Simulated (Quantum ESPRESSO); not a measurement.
# MoS2 in Quantum ESPRESSO: phonons with PBEsol

Aim: the phonons of MoS2 with PBEsol.

All numbers are computed with Quantum ESPRESSO 7.5; they aren't measurements. Logs are shortened: lines on timing, memory, paths and dates and some standing lists are left out, and cuts for length are marked.

## Step 1: The structure

The cell holds a slab with vacuum, 3 atoms: a = 3.160 Å, b = 3.160 Å, c = 20.000 Å, α = 90.00°, β = 90.00°, γ = 120.00°.

## Step 2: Phonons, PBEsol

File pw.in:

```
&CONTROL
  calculation = 'scf'
  prefix = 'pwscf'
  outdir = './tmp'
  pseudo_dir = './pseudo'
  tprnfor = .true.
  tstress = .true.
  disk_io = 'low'
/
&SYSTEM
  ibrav = 0
  celldm(1) = 8
  nat = 3
  ntyp = 2
  ecutwfc = 80
  nbnd = 20
  occupations = 'smearing'
  smearing = 'gaussian'
  degauss = 0.00499791
/
&ELECTRONS
  conv_thr = 6d-10
  electron_maxstep = 120
  mixing_beta = 0.5
/
ATOMIC_SPECIES
Mo    95.9500 Mo.upf
S     32.0600 S.upf
CELL_PARAMETERS alat
  0.7464418192272   0.0000000000000   0.0000000000000
 -0.3732209096136   0.6464375778978   0.0000000000000
  0.0000000000000   0.0000000000000   4.7243153115644
ATOMIC_POSITIONS crystal
Mo     0.3333333333    0.6666666667    0.5000000000
S      0.6666666667    0.3333333333    0.5782500000
S      0.6666666667    0.3333333333    0.4217500000
K_POINTS automatic
12 12 1 0 0 0
```

File relax.in:

```
&CONTROL
  calculation = 'relax'
  prefix = 'pwscf'
  outdir = './tmp'
  pseudo_dir = './pseudo'
  tprnfor = .true.
  tstress = .true.
  disk_io = 'low'
  nstep = 40
  forc_conv_thr = 0.0001
  etot_conv_thr = 1d-06
/
&SYSTEM
  ibrav = 0
  celldm(1) = 8
  nat = 3
  ntyp = 2
  ecutwfc = 80
  nbnd = 20
  occupations = 'smearing'
  smearing = 'gaussian'
  degauss = 0.00499791
/
&ELECTRONS
  conv_thr = 6d-10
  electron_maxstep = 120
  mixing_beta = 0.5
/
&IONS
  ion_dynamics = 'bfgs'
/
ATOMIC_SPECIES
Mo    95.9500 Mo.upf
S     32.0600 S.upf
CELL_PARAMETERS alat
  0.7464418192272   0.0000000000000   0.0000000000000
 -0.3732209096136   0.6464375778978   0.0000000000000
  0.0000000000000   0.0000000000000   4.7243153115644
ATOMIC_POSITIONS crystal
Mo     0.3333333333    0.6666666667    0.5000000000
S      0.6666666667    0.3333333333    0.5782500000
S      0.6666666667    0.3333333333    0.4217500000
K_POINTS automatic
12 12 1 0 0 0
```

File scf2.in:

```
&CONTROL
  calculation = 'scf'
  prefix = 'pwscf'
  outdir = './tmp'
  pseudo_dir = './pseudo'
  tprnfor = .true.
  tstress = .true.
  disk_io = 'low'
/
&SYSTEM
  ibrav = 0
  celldm(1) = 8
  nat = 3
  ntyp = 2
  ecutwfc = 80
  nbnd = 20
  occupations = 'fixed'
/
&ELECTRONS
  conv_thr = 1d-13
  electron_maxstep = 120
  mixing_beta = 0.5
  startingpot = 'file'
  startingwfc = 'file'
/
ATOMIC_SPECIES
Mo    95.9500 Mo.upf
S     32.0600 S.upf
CELL_PARAMETERS alat
  0.7464418192328   0.0000000000000   0.0000000000000
 -0.3732209096164   0.6464375779027   0.0000000000000
  0.0000000000000   0.0000000000000   4.7243153115644
ATOMIC_POSITIONS crystal
Mo     0.3333333333    0.6666666667    0.5000000000
S      0.6666666666    0.3333333334    0.5776038359
S      0.6666666666    0.3333333334    0.4223961641
K_POINTS automatic
12 12 1 0 0 0
```

File ph.in:

```
phonons of MoS2
&INPUTPH
  prefix = 'pwscf'
  outdir = './tmp'
  tr2_ph = 1d-18
  fildyn = 'dyn'
  niter_ph = 90
  alpha_mix(1) = 0.7
  epsil = .true.
/
0.0000000000 0.0000000000 0.0000000000
```

File dynmat.in:

```
&INPUT
  fildyn = 'dyn'
  asr = 'crystal'
  lperm = .true.
  filout = 'dynmat.disp'
  fileig = 'dynmat.eig'
/
```

File dynmat_lo.in:

```
&INPUT
  fildyn = 'dyn'
  asr = 'crystal'
  filout = 'dynmat_lo.disp'
  fileig = 'dynmat_lo.eig'
  q(1) = 0
  q(2) = 0
  q(3) = 1
/
```

Potentials or basis: PseudoDojo 0.4.1 SR PBEsol standard.

Started as:

```
OMP_NUM_THREADS=1 mpirun -n 4 pw.x -nk 2 -in pw.in > pw.out
OMP_NUM_THREADS=1 mpirun -n 4 pw.x -nk 2 -in relax.in > relax.out
OMP_NUM_THREADS=1 mpirun -n 4 pw.x -nk 2 -in scf2.in > scf2.out
OMP_NUM_THREADS=1 mpirun -n 4 ph.x -nk 2 -in ph.in > ph.out
OMP_NUM_THREADS=1 mpirun -n 1 dynmat.x -in dynmat.in > dynmat.out
OMP_NUM_THREADS=1 mpirun -n 1 dynmat.x -in dynmat_lo.in > dynmat_lo.out
```

pw.out:

```text
This program is part of the open-source Quantum ESPRESSO suite
     for quantum simulation of materials; please cite
[... 6 lines left out ...]
     using ibrav=0 with symmetry is DISCOURAGED, use correct ibrav instead

     K-points division:     npool     =       2
     Subspace diagonalization in iterative solution of the eigenvalue problem:
     a serial algorithm will be used

     --------------------
     sticks:   dense  smooth     PW     G-vecs:    dense   smooth      PW
     Min         384     384    115                56188    56188    8803
     Max         385     385    120                56215    56215    8804
     Sum         769     769    235               112403   112403   17607

     Using Slab Decomposition

     bravais-lattice index     =            0
     lattice parameter (alat)  =       8.0000  a.u.
     unit-cell volume          =    1167.1627 (a.u.)^3
     number of atoms/cell      =            3
     number of atomic types    =            2
     number of electrons       =        26.00
     number of Kohn-Sham states=           20
     kinetic-energy cutoff     =      80.0000  Ry
     charge density cutoff     =     320.0000  Ry
     scf convergence threshold =      6.0E-10
     mixing beta               =       0.5000
     number of iterations used =            8  plain     mixing
     Exchange-correlation= PBESOL
                           (   1   4  10   8   0   0   0)

     celldm(1)=   8.000000  celldm(2)=   0.000000  celldm(3)=   0.000000
     celldm(4)=   0.000000  celldm(5)=   0.000000  celldm(6)=   0.000000

     crystal axes: (cart. coord. in units of alat)
               a(1) = (   0.746442   0.000000   0.000000 )
               a(2) = (  -0.373221   0.646438   0.000000 )
               a(3) = (   0.000000   0.000000   4.724315 )

     reciprocal axes: (cart. coord. in units 2 pi/alat)
               b(1) = (  1.339689  0.773470 -0.000000 )
               b(2) = (  0.000000  1.546940  0.000000 )
               b(3) = (  0.000000 -0.000000  0.211671 )

     PseudoPot. # 1 for Mo read from file:
     Mo.upf
     Pseudo is Norm-conserving + core correction, Zval = 14.0
     Generated using ONCVPSP code by D. R. Hamann
     Using radial grid of 1640 points,  6 beta functions with:
                l(1) =   0
                l(2) =   0
                l(3) =   1
                l(4) =   1
                l(5) =   2
                l(6) =   2

     PseudoPot. # 2 for S  read from file:
     S.upf
     Pseudo is Norm-conserving + core correction, Zval =  6.0
     Generated using ONCVPSP code by D. R. Hamann
     Using radial grid of 1146 points,  6 beta functions with:
                l(1) =   0
                l(2) =   0
                l(3) =   1
                l(4) =   1
                l(5) =   2
                l(6) =   2

     atomic species   valence    mass     pseudopotential
     Mo               14.00    95.95000     Mo( 1.00)
     S                 6.00    32.06000     S ( 1.00)

     12 Sym. Ops. (no inversion) found

   Cartesian axes

     site n.     atom                  positions (alat units)
         1        Mo     tau(   1) = (  -0.0000000   0.4309584   2.3621577  )
         2        S      tau(   2) = (   0.3732209   0.2154792   2.7318353  )
         3        S      tau(   3) = (   0.3732209   0.2154792   1.9924800  )

     number of k points=    19  Gaussian smearing, width (Ry)=  0.0050
                       cart. coord. in units 2pi/alat
        k(    1) = (   0.0000000   0.0000000   0.0000000), wk =   0.0138889
        k(    2) = (   0.0000000   0.1289116   0.0000000), wk =   0.0833333
        k(    3) = (   0.0000000   0.2578233   0.0000000), wk =   0.0833333
        k(    4) = (   0.0000000   0.3867349   0.0000000), wk =   0.0833333
        k(    5) = (   0.0000000   0.5156466   0.0000000), wk =   0.0833333
        k(    6) = (   0.0000000   0.6445582   0.0000000), wk =   0.0833333
[... 11 lines left out ...]
        k(   18) = (   0.3349223   0.7090141   0.0000000), wk =   0.1666667
        k(   19) = (   0.4465630   0.7734699   0.0000000), wk =   0.0277778

     Dense  grid:   112403 G-vectors     FFT dimensions: (  36,  36, 216)

     Initial potential from superposition of free atoms

     starting charge      25.9986, renormalised to      26.0000

     negative rho (up, down):  2.748E-05 0.000E+00
     Starting wfcs are   18 randomized atomic wfcs +    2 random wfcs

     Self-consistent Calculation

     iteration #  1     ecut=    80.00 Ry     beta= 0.50
     Davidson diagonalization with overlap
     ethr =  1.00E-02,  avg # of iterations =  5.8

     negative rho (up, down):  7.914E-06 0.000E+00

     total energy              =    -184.66243771 Ry
     estimated scf accuracy    <       0.41438662 Ry

     iteration #  2     ecut=    80.00 Ry     beta= 0.50
     Davidson diagonalization with overlap
     ethr =  1.59E-03,  avg # of iterations =  2.2

     negative rho (up, down):  6.214E-06 0.000E+00

     total energy              =    -184.60794124 Ry
     estimated scf accuracy    <       1.42734713 Ry

     iteration #  3     ecut=    80.00 Ry     beta= 0.50
     Davidson diagonalization with overlap
     ethr =  1.59E-03,  avg # of iterations =  2.3

     negative rho (up, down):  2.030E-06 0.000E+00

     total energy              =    -184.82736895 Ry
     estimated scf accuracy    <       0.04213588 Ry

     iteration #  4     ecut=    80.00 Ry     beta= 0.50
     Davidson diagonalization with overlap
     ethr =  1.62E-04,  avg # of iterations =  5.1
[... 4 lines left out ...]
     iteration #  5     ecut=    80.00 Ry     beta= 0.50
     Davidson diagonalization with overlap
     ethr =  7.16E-06,  avg # of iterations =  6.3

     negative rho (up, down):  2.532E-08 0.000E+00

     total energy              =    -184.83127294 Ry
     estimated scf accuracy    <       0.00053557 Ry

     iteration #  6     ecut=    80.00 Ry     beta= 0.50
     Davidson diagonalization with overlap
     ethr =  2.06E-06,  avg # of iterations =  2.7
[... 32 lines left out ...]
     iteration # 11     ecut=    80.00 Ry     beta= 0.50
     Davidson diagonalization with overlap
     ethr =  1.80E-11,  avg # of iterations =  1.0

     End of self-consistent calculation

          k = 0.0000 0.0000 0.0000 ( 14237 PWs)   bands (ev):

   -61.6929 -35.8825 -35.6374 -35.6374 -15.0850 -13.7589  -6.6384  -3.5325
    -3.5325  -2.7637  -2.4017  -2.4017  -1.0005   1.8884   1.8884   2.1454
     2.1454   4.5600   4.7877   5.2728
[... 27 lines left out ...]
   -61.6540 -36.0148 -35.8060 -35.7245 -13.2947 -13.0351  -6.6435  -5.6485
    -4.9706  -4.0239  -2.7803  -1.9476  -1.7685   1.3520   1.7182   2.8391
     3.3884   5.7137   6.7766   7.0204

          k = 0.0000-0.7735 0.0000 ( 13982 PWs)   bands (ev):

   -61.6512 -36.0410 -35.8004 -35.7307 -13.1236 -12.9709  -6.8119  -5.8184
    -5.0521  -4.1070  -2.8427  -1.8480  -1.5946   1.3914   1.8943   2.9467
     3.4376   5.1829   6.8559   7.2897

          k = 0.1116 0.1934 0.0000 ( 14177 PWs)   bands (ev):
[... 67 lines left out ...]
   -61.6460 -35.9415 -35.8954 -35.7902 -12.8409 -12.7990  -6.4416  -5.6073
    -5.0853  -4.4909  -3.8637  -3.1112  -0.9480   0.8093   2.0823   2.6806
     4.0498   6.2981   6.6031   8.6411

     the Fermi energy is     0.3593 ev

!    total energy              =    -184.83135860 Ry
     estimated scf accuracy    <          2.1E-10 Ry
     smearing contrib. (-TS)   =      -0.00000000 Ry
     internal energy E=F+TS    =    -184.83135860 Ry

     The total energy is F=E-TS. E is the sum of the following terms:
     one-electron contribution =   -1131.25179138 Ry
     hartree contribution      =     565.99100978 Ry
     xc contribution           =     -33.12440450 Ry
     ewald contribution        =     413.55382751 Ry

     convergence has been achieved in  11 iterations

     Forces acting on atoms (cartesian axes, Ry/au):

     atom    1 type  1   force =     0.00000000    0.00000000    0.00000000
     atom    2 type  2   force =     0.00000000    0.00000000   -0.00957845
     atom    3 type  2   force =     0.00000000    0.00000000    0.00957845

     Total force =     0.013546     Total SCF correction =     0.000030

     Computing stress (Cartesian axis) and pressure

          total   stress  (Ry/bohr**3)                   (kbar)     P=       -7.45
  -0.00005162  -0.00000000   0.00000000           -7.59       -0.00        0.00
  -0.00000000  -0.00005162   0.00000000           -0.00       -7.59        0.00
   0.00000000   0.00000000  -0.00004877            0.00        0.00       -7.17

=------------------------------------------------------------------------------=
   JOB DONE.
=------------------------------------------------------------------------------=
```

Wall time 17 min (4 MPI ranks of AMD EPYC 7R43 (Zen 3), shared host); peak memory 0.56 GiB.

Results:

| Item | Value |
| --- | --- |
| Free energy | -2514.7619 eV |
| Band gap on the k mesh | 1.73 eV, indirect (least direct gap 1.74 eV) |
| Electronic dielectric tensor (diagonal) | 5.27, 5.27, 1.34 |
| Born charges (mean of the diagonal) | Mo -0.77; S +0.38 e |
| Highest phonon frequency at Γ, LO-TO splitting left out | 470 cm⁻¹ |
| Static dielectric tensor (diagonal) | 5.33, 5.33, 1.34 |

Stress tensor (GPa, compression positive):
```
-0.52  0.00  0.00
 0.00 -0.52  0.00
 0.00  0.00  0.00
```

Step by step:
```
step  energy change (eV)  largest force (eV/Å)  pressure (GPa)
   1              0.0000                0.2463           -0.75
   2             -0.0020                0.1505           -0.59
   3             -0.0031                0.0438           -0.42
   4             -0.0032                0.0005           -0.34
   5             -0.0032                0.0003           -0.34
```

Final structure:
```cif
data_structure
_symmetry_space_group_name_H-M 'P 1'
_symmetry_Int_Tables_number 1
_cell_length_a 3.1600
_cell_length_b 3.1600
_cell_length_c 20.0000
_cell_angle_alpha 90.000
_cell_angle_beta 90.000
_cell_angle_gamma 120.000
_cell_volume 172.96
loop_
_atom_site_label
_atom_site_type_symbol
_atom_site_fract_x
_atom_site_fract_y
_atom_site_fract_z
_atom_site_occupancy
Mo1 Mo 0.33333 0.66667 0.50000 1
S1 S 0.66667 0.33333 0.57760 1
S2 S 0.66667 0.33333 0.42240 1
```

Phonon frequencies in cm⁻¹ (negative: imaginary):
| q point | frequencies |
| --- | --- |
| (0.000, 0.000, 0.000) | -7 -7 -7 284 284 384 384 406 470 |

Electronic dielectric tensor:
```
5.27 0.00 0.00
0.00 5.27 0.00
0.00 0.00 1.34
```

Born effective charge tensors (e):
atom 1, Mo
```
-1.10  0.00  0.00
 0.00 -1.10  0.00
 0.00  0.00 -0.11
```
atom 2, S
```
0.55 0.00 0.00
0.00 0.55 0.00
0.00 0.00 0.05
```
atom 3, S
```
0.55 0.00 0.00
0.00 0.55 0.00
0.00 0.00 0.05
```

Optical modes at Γ, degenerate ones joined, polar ones without the macroscopic field:
```tsv
cm⁻¹	components	symmetry	active in	IR intensity, summed ((D/Å)²/amu)
284	2	E''	Raman	0.00
384	2	E'	IR and Raman	1.45
406	1	A'1	Raman	0.00
470	1	A''2	IR	0.01
```

Static dielectric tensor, electrons and zone-centre modes:
```
5.33 0.00 0.00
0.00 5.33 0.00
0.00 0.00 1.34
```

Caveat: the mesh is thin for the dielectric tensor, Born charges and intensities, which usually come out too large; on a mesh that holds Γ this program's dielectric tensor can be off by some percent beyond the error of the mesh. A hybrid or GW would open this gap; PBEsol tends to underestimate it.
